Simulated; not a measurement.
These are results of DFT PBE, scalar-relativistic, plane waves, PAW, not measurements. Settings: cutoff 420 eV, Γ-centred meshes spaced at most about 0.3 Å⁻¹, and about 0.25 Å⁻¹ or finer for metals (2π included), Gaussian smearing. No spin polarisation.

Temperature and zero-point effects are left out.

Question: Which of these relaxed structures of Li₂Rh₃ is the lowest in energy?
A.

```xyz
5
Lattice="-1.3710 1.3710 9.5245 1.3710 -1.3710 9.5245 1.3710 1.3710 -9.5245" Properties=species:S:1:pos:R:3 pbc="T T T"
Li    0.0000    0.0000    3.6135
Li    0.0000    0.0000   15.4356
Rh    0.0000    0.0000    7.6820
Rh    0.0000    0.0000   11.3670
Rh    0.0000    0.0000    0.0000
```

B.

```xyz
5
Lattice="4.5047 0.0000 0.0000 -2.2523 3.9012 0.0000 0.0000 0.0000 4.4721" Properties=species:S:1:pos:R:3 pbc="T T T"
Li    0.0000    2.6008    0.0000
Li    2.2523    1.3004    0.0000
Rh    0.7450    1.2904    2.2360
Rh    3.0146    0.0000    2.2360
Rh   -1.5073    2.6107    2.2360
```

C.

```xyz
5
Lattice="-1.3020 2.1210 6.2930 1.3020 -2.1210 6.2930 1.3020 2.1210 -6.2930" Properties=species:S:1:pos:R:3 pbc="T T T"
Li    0.0000    2.1210    2.5447
Li    1.3020    0.0000    3.7483
Rh    0.0000    0.0000    6.2930
Rh    0.0000    0.0000    1.2415
Rh    0.0000    0.0000   11.3444
```

D.

```xyz
10
Lattice="6.3790 -2.3832 0.0000 6.3790 2.3832 0.0000 0.0000 0.0000 4.4601" Properties=species:S:1:pos:R:3 pbc="T T T"
Li    7.6317   -1.6804    3.3451
Li    5.1264    1.6804    1.1150
Li    7.6317    1.6804    1.1150
Li    5.1264   -1.6804    3.3451
Rh    6.3790    0.5937    3.3451
Rh    6.3790   -0.5937    1.1150
Rh    8.9624    0.7343    3.3451
Rh    3.7957   -0.7343    1.1150
Rh    8.9624   -0.7343    1.1150
Rh    3.7957    0.7343    3.3451
```

Answer: A. The next of these, D, lies 12 meV/atom higher. Forms: A I4/mmm; D Cmcm; C Immm; B P-62m. Counting all near atoms (those within 1.25 times the shortest distance at each site; a slash parts the counts of unlike sites): A has Li 12, Rh 12; D has Li 12, Rh 12; C has Li 12, Rh 11/14; B has Li 9, Rh 10. All come from invented guesses.

For metals, differences of a few meV/atom aren't resolved. Cells relaxed within their symmetry can be saddle points. Some types were kept out of the candidates beforehand, so the set may lack a known form.
